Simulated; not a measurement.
Theory: DFT PBE, scalar-relativistic, plane waves, PAW. Settings: cutoff 420 eV, Γ-centred meshes spaced at most about 0.3 Å⁻¹, and about 0.25 Å⁻¹ or finer for metals (2π included), Gaussian smearing. Spin is collinear.

These are static total energies at zero pressure.

Two relaxed structures of CoRuC4N4:

1. (parallel moments up to 1.1 μB, small opposite ones on other atoms)

```yaml
crystal:
  lattice:
    - [5.69337, 0.00000, 0.00000]
    - [0.00000, 5.69337, 0.00000]
    - [0.00000, 0.00000, 5.69337]
  atoms:
    - { symbol: Co, position: [0.00000, 0.00000, 0.00000] }
    - { symbol: Ru, position: [0.50000, 0.50000, 0.50000] }
    - { symbol: C, position: [0.18570, 0.18570, 0.18570] }
    - { symbol: C, position: [0.18570, 0.81430, 0.81430] }
    - { symbol: C, position: [0.81430, 0.18570, 0.81430] }
    - { symbol: C, position: [0.81430, 0.81430, 0.18570] }
    - { symbol: N, position: [0.30679, 0.30679, 0.30679] }
    - { symbol: N, position: [0.30679, 0.69321, 0.69321] }
    - { symbol: N, position: [0.69321, 0.30679, 0.69321] }
    - { symbol: N, position: [0.69321, 0.69321, 0.30679] }
```

2. (parallel moments up to 1.0 μB)

```yaml
crystal:
  lattice:
    - [7.07253, 0.00000, 0.00000]
    - [0.00000, 7.07253, 0.00000]
    - [0.00000, 0.00000, 3.09449]
  atoms:
    - { symbol: Co, position: [0.50000, 0.50000, 0.00000] }
    - { symbol: C, position: [0.20008, 0.79992, 0.00000] }
    - { symbol: C, position: [0.79992, 0.20008, 0.00000] }
    - { symbol: C, position: [0.20008, 0.20008, 0.00000] }
    - { symbol: C, position: [0.79992, 0.79992, 0.00000] }
    - { symbol: Ru, position: [0.00000, 0.00000, 0.00000] }
    - { symbol: N, position: [0.31740, 0.68260, 0.00000] }
    - { symbol: N, position: [0.68260, 0.31740, 0.00000] }
    - { symbol: N, position: [0.31740, 0.31740, 0.00000] }
    - { symbol: N, position: [0.68260, 0.68260, 0.00000] }
```

**Question.** Which form is favoured at zero pressure, and by what margin per atom?

**Answer.** Cell 2 is lower, by 192 meV/atom. Cell 1 has space group P-43m (No. 215), 18.5 Å³/atom and no gap on its mesh; cell 2 has space group P4/mmm (No. 123), 15.5 Å³/atom and no gap. The shortest distance is 1.19 Å (C–N) in cell 1 and 1.17 Å (C–N) in cell 2. The denser one is the lower, and pressure would at first widen the difference. Even the lower one lies +0.47 eV/atom against the reference forms of the elements (uncorrected), so neither is stable at this level. In cell 1, around Co lie 4 C at 1.83 Å; Ru is surrounded by 4 N at 1.91 Å; around C lie 1 N at 1.19 Å and 1 Co at 1.83 Å; N has 1 C at 1.19 Å and 1 Ru at 1.91 Å. In cell 2, Co is surrounded by 4 N at 1.83 Å; C is surrounded by 1 N at 1.17 Å and 1 Ru at 2.00 Å; Ru has 4 C at 2.00 Å; N is surrounded by 1 C at 1.17 Å and 1 Co at 1.83 Å. Both come from invented guesses.

Another magnetic order may lie lower. Cells relaxed within their symmetry can be saddle points.
